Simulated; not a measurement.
Input

```yaml
crystal:
  lattice:
    - [-3.5192492619, 3.5201748369, 1.4397192989]
    - [3.5201748369, -3.5192492619, 1.4397192989]
    - [1.8504298161, 1.8504298161, -1.4380241067]
  atoms:
    - { symbol: Ta, position: [0.9999729445, 2.70555e-05, 1.0] }
    - { symbol: Ta, position: [0.7500270555, 0.2499729445, 0.5] }
hamiltonian:
  xc: pbesol
  pseudopotentials:
    kind: paw
    paw:
      Ta: "pseudopotentials/Ta.paw"
basis:
  ecutwfc: 420
  fft_grid_basis: typed
kpoints:
  mp_grid: { grid: [15, 15, 14], shift: [0, 0, 0] }
magnetization:
  spin_polarized: false
scf:
  occupations: { method: fermi_dirac, width: 0.1 }
  lower_state_search: "off"
output:
  stress: true
  write_density: true
  write_potential: true
  elf: true
  volumetric_format: npy
```

and its output:

```
Warning: the record states the generating functional pbe (its physics header spells it `PBE`), which answers neither for hamiltonian.xc's functional nor for the pbesol family's — results may be inconsistent (PPs are generated against a specific XC)
Engine: dft, x86_64-unknown-linux-gnu
Pseudopotentials: kind: paw
Pseudopotential: Ta, paw, valence charge 13, recommended cutoff 420 eV (normal) 
Functional definition: PBEsol
  exchange = pbesol_x
  correlation = pbesol_c
Crystal: 2 atoms, lattice volume = 37.517 Å³
Basis set: ecut = 420 eV, 725 PW (Γ)
Bands: 17, of which v1, the nominal top of the filled ones, is band 13 counted from 1 (12 counted from 0)
Symmetry: 4 space group operations
Space group: C2/c (ITA 15), of the structure as read, at distance tolerance 3.3e-5 Å
k-points: 848 of 3150
Non-local potential: Ta, projectors of the file, l = 0: 3, l = 1: 2, l = 2: 2, l = 3: 1
PAW form: soft (Blöchl's): semilocal exchange-correlation on the pseudo side does not see the compensation charge
PAW frozen core: Ta, regenerated for the run's functional, and the local potential with it (the file was generated under x = pbe(κ = 0.804, μ = 0.2195149727645171), c = pbe(β = 0.06672455060314922))
PAW one-centre angular grid: Ta, 590 points (default); XC on 64 Gauss nodes
Initial density: superposition of atomic densities (neutral atoms: chi_scale 0, normalization atom), corrected by the library's trained network
Initial wavefunctions: pseudopotential atomic-orbital guess
Functional: x = pbesol(κ = 0.804, μ = 0.12345679012345678), c = pbesol(β = 0.046)
SCF iter   1: F=—  HF=-19612.712951 eV  |F-HF|=—  |Δ(HF+E_count)|=         —  Δρ=5.54e-3  dr2=5.95e-3  ethr=1.77e-3  ⟨swp⟩=5.2  Hψ=63378  notcnv=0
SCF iter   2: F=—  HF=-19612.712377 eV  |F-HF|=—  |Δ(HF+E_count)|=   5.74e-4  Δρ=3.30e-3  dr2=2.46e-3  ethr=2.29e-5  ⟨swp⟩=1.7  Hψ=23920  notcnv=0
SCF iter   3: F=—  HF=-19612.711901 eV  |F-HF|=—  |Δ(HF+E_count)|=   4.77e-4  Δρ=5.22e-4  dr2=6.58e-5  ethr=9.46e-6  ⟨swp⟩=2.0  Hψ=17689  notcnv=0
SCF iter   4: F=—  HF=-19612.711869 eV  |F-HF|=—  |Δ(HF+E_count)|=   3.14e-5  Δρ=1.69e-4  dr2=3.94e-6  ethr=2.53e-7  ⟨swp⟩=2.0  Hψ=23975  notcnv=0
SCF iter   5: F=—  HF=-19612.711871 eV  |F-HF|=—  |Δ(HF+E_count)|=   1.34e-6  Δρ=6.75e-5  dr2=8.37e-6  ethr=1.51e-8  ⟨swp⟩=2.0  Hψ=25632  notcnv=0
SCF iter   6: F=—  HF=-19612.711869 eV  |F-HF|=—  |Δ(HF+E_count)|=   1.81e-6  Δρ=2.41e-5  dr2=5.73e-7  ethr=1.51e-8  ⟨swp⟩=2.1  Hψ=21763  notcnv=0
SCF iter   7: F=-19612.711869 eV  HF=-19612.711869 eV  |F-HF|=1.21e-8  |Δ(HF+E_count)|=   1.39e-7  Δρ=7.10e-6  dr2=1.50e-8  ethr=3.85e-10  ⟨swp⟩=9.3  Hψ=95411  notcnv=0
SCF 1 converged in 7 iterations: F = -19612.711869 eV  dr2 = 1.50e-8
SCF converged after 7 iterations
Free energy (F): -19612.711869 eV
Harris-Foulkes:  -19612.711869 eV  (|F-HF|=1.21e-8)
Internal energy: -19612.637736 eV  (E = F + TS)
E sigma→0 (E₀):  -19612.674802 eV
Entropy (-TS):   -0.074133 eV (-37.066 meV/atom)
Fermi energy:    17.840966 eV
--- Per-component energies (eV) ---
  E_band       = -233.086147
  E_kinetic    = 729.640284
  E_local      = -1153.529421  (includes V_loc(G=0)·N_el)
  E_nonlocal   = 34.357712
  E_hartree    = 396.141111
  E_xc         = -432.833209
  E_vxc        = -406.138029  (∫ρ·V_xc dr)
  E_paw        = -16544.617993  (= ΣΔE_a)
  E_vpaw       = -229.697275  (= ΣTr[D̂ρ^β])
  E_aug_tail   = 0.000273  (compensation charges beyond the density's cutoff)
  E_ewald      = -2642.223786
  E_core_change = 0.427293  (= ΣΔE_core)
  E_smearing   = -0.074133  (= −TS)
  E_closure    = 0.000000  (closes the sum)
  Σ components = -19612.711869   (vs F -19612.711869, Δ=0.00e0)
--- Stress (GPa, compression-positive) ---
       -7.484926      -0.449891      -0.041209
       -0.449891      -7.484926      -0.041209
       -0.041209      -0.041209      -7.138569
  P = ⅓ Tr σ = -7.3695 GPa (-73.695 kbar)
--- Band table (eV; the first three rows and the last of 848) ---
  k-point 0: bands = ["-49.5127", "-49.4236", "-16.5808", "-15.6616", "-15.5203", "-15.4957", "-15.4902", "-15.4842", "9.8853", "13.3586", "17.4453", "17.9462", "18.4039", "19.3407", "19.3800", "19.4054", "19.7800"]
  k-point 1: bands = ["-49.5087", "-49.4218", "-16.5636", "-15.7004", "-15.5463", "-15.5288", "-15.4976", "-15.4858", "10.0637", "13.5543", "17.4168", "17.7521", "18.1801", "19.2978", "19.5368", "19.5546", "19.5574"]
  k-point 2: bands = ["-49.4975", "-49.4170", "-16.5133", "-15.8078", "-15.6521", "-15.5950", "-15.5186", "-15.4841", "10.5773", "14.1047", "17.2487", "17.2802", "17.6551", "18.9765", "19.3639", "20.0054", "20.0119"]
  k-point 847: bands = ["-49.4100", "-49.4100", "-16.5345", "-16.5345", "-15.7706", "-15.7706", "-15.6549", "-15.6549", "13.4806", "13.4806", "15.8323", "15.8323", "19.3737", "19.3737", "20.8822", "20.8822", "24.1048"]
```

The PBEsol equation of state behind this (2 atoms in its input) took 23 s (wall time) on 2 threads of Intel Xeon Platinum 8259CL (Skylake/Cascade Lake). The host was shared, so the time is rough. The program was a development build.
